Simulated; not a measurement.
Two states of CrGaGeH

```
Cr Ga Ge H
1.0
     0.00000    6.68904    0.00000
    -1.93096    3.34452    4.63631
     1.93096    3.34452    4.63631
Cr Ga Ge H
2 2 2 2
Direct
  0.00000 0.00000 0.00000
  0.50000 0.50000 0.50000
  0.39692 0.26975 0.26975
  0.89692 0.76975 0.76975
  0.10579 0.22755 0.22755
  0.60579 0.72755 0.72755
  0.23151 0.43515 0.43515
  0.73152 0.93515 0.93515
```

Level: PBE, with U_eff = 1.33 eV on Cr d (atomic projectors); 420 eV; 4×5×5 Γ-centred mesh; fermi-dirac occupations (width 0.1319 eV); the program, fixed geometry.

State A: Cr1 up, Cr2 up (collinear spin). State B: Cr1 up, Cr2 down (collinear spin).

Problem. Compare the two self-consistent states.

Solution. State A is lower by 24.4 meV an atom at zero smearing; in free energy at this smearing B lies +21.6 meV an atom from A.

| state | free energy (meV/atom) | largest moment in a small sphere (μB) | net moment (μB/cell) | gap on mesh (eV) | pressure (GPa) | largest force (eV/Å) |
| --- | --- | --- | --- | --- | --- | --- |
| A | 0.0 | 3.60 | 8.16 | metal | 12.5 | 2.59 |
| B | 21.6 | 3.62 | 0.00 | metal | 12.9 | 2.43 |

Origin: a known structure type with other elements, at an estimated volume, so it need not be a known compound. Caveats: the k mesh is coarse if the cell is a metal; atoms or cell far from equilibrium.

Time and hardware: of two timed runs behind this (inputs of 8 atoms), the shorter needed 3 min of wall time and the longer 3.7 min, on one thread (processor not recorded). The program was a development build.
